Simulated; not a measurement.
## XPS core lines in B3H12N

Cell: a measured structure from the Crystallography Open Database (COD), ions relaxed with PBE at fixed cell; a hole's nearest image is 5.5 Å away.

```cif
data_B3H12N
_symmetry_space_group_name_H-M 'Cmcm'
_symmetry_Int_Tables_number 63
_cell_length_a 7.1530
_cell_length_b 8.2648
_cell_length_c 8.3895
_cell_angle_alpha 90.000
_cell_angle_beta 90.000
_cell_angle_gamma 90.000
loop_
_atom_site_label
_atom_site_type_symbol
_atom_site_symmetry_multiplicity
_atom_site_Wyckoff_symbol
_atom_site_fract_x
_atom_site_fract_y
_atom_site_fract_z
B1 B 4 c 0.5000 0.3859 0.7500
B3 B 8 f 0.5000 0.2007 0.6430
H7 H 16 h 0.3568 0.1411 0.5924
H15 H 8 f 0.5000 0.3406 0.5814
H19 H 8 g 0.8576 0.9644 0.7500
H23 H 8 g 0.6176 0.7278 0.7500
H27 H 8 f 0.5000 0.8712 0.6488
N31 N 4 c 0.5000 0.8002 0.7500
```

One atom of each set is listed; the run and its k-mesh use a cell of 32 atoms with edges of 5.47, 5.47, 8.39 Å.

Method: Kohn–Sham DFT, PBE, plane waves and PAW, scalar-relativistic, 420 eV cutoff, Γ-centred 5×5×3 k-points, fixed occupations.

Each value is a total-energy difference between the cell with one core hole and the ground state (ΔSCF), the electron removed. The cell with the hole is spin-polarised, as the shell with the hole is left with one unpaired spin. These are bare differences without image correction or alignment, so only shifts between sites of one element carry meaning.

Ground-state potentials at the B nuclei, against atom 3:

| atom | first shell | ΔV (V) |
| --- | --- | --- |
| 1 | 4 H at 1.21–1.46 Å, 2 B at 1.77 Å | 1.02 |
| 3 | 3 H at 1.21–1.27 Å, 2 B at 1.77–1.79 Å | 0.00 |

**Question.** The potential gives the initial-state shift. What are the full B 1s shifts against atom 3, with the screening of the hole?

**Answer.** atom 1: 1.20 eV (final-state part 0.18 eV).

Shifts between sites are good to a few tenths of an eV; absolute PBE values can be off by an eV or more. Multiplets, satellites and widths aren't calculated.

Timing: the run behind this (32 atoms in its input) took 4.9 min on one thread of AMD EPYC 7R43 (Zen 3), with a peak memory of 0.98 GiB. Launch command: `dft run input.yaml --threads 1 --pin off --max-ram 2560MiB --backend cpu --events-out ev --progress --plain --runs-dir out`. The host was shared, and the program was a development build.
